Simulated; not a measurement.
**Two states of TiNiF6**

```yaml
crystal:
  lattice:
    - [0.00000, 3.96891, 3.96891]
    - [3.96891, 0.00000, 3.96891]
    - [3.96891, 3.96891, 0.00000]
  atoms:
    - { symbol: Ni, position: [0.50000, 0.50000, 0.50000] }
    - { symbol: F, position: [0.24318, 0.24318, 0.75682] }
    - { symbol: F, position: [0.75682, 0.75682, 0.24318] }
    - { symbol: F, position: [0.75682, 0.24318, 0.24318] }
    - { symbol: F, position: [0.24318, 0.75682, 0.75682] }
    - { symbol: F, position: [0.24318, 0.75682, 0.24318] }
    - { symbol: F, position: [0.75682, 0.24318, 0.75682] }
    - { symbol: Ti, position: [0.00000, 0.00000, 0.00000] }
```

Method: PBE, with U_eff = 3.77 eV on Ni d, U_eff = 6.49 eV on Ti d (all-electron-ortho-atomic projectors); PAW, plane waves to 420 eV, 5×5×5 Γ-centred mesh, gaussian occupations (width 0.0139 eV), atoms fixed.

State A: Ni1 up (collinear spin). State B: no moments (no spin polarisation).

Q: Compare the two self-consistent states.

A: State A is lower by 328.9 meV an atom at zero smearing.

```tsv
state	free energy (meV/atom)	largest moment in a small sphere (μB)	net moment (μB/cell)	gap on mesh (eV)	pressure (GPa)	largest force (eV/Å)
A	0.0	1.76	2.00	3.99	-3.8	0.51
B	328.8	0.00	0.00	metal	-4.6	0.16
```

Origin: a known structure type with other elements, at an estimated volume, so it need not be a known compound. Caveats: gaps of Fe, Co and Ni magnets come out low on these datasets; the Fermi level lies in a narrow band between gaps, which spin or distortion may split.

Run times: of two timed runs behind this (inputs of 8 atoms), the shorter took 58 s of wall time and the longer 87 s, on one thread of Arm Neoverse V1. Launch command: `dft run input.yaml --threads 1 --pin off --max-ram 2560MiB --backend cpu --events-out ev --progress --plain --runs-dir out`. The hosts were shared, and the program was a development build.
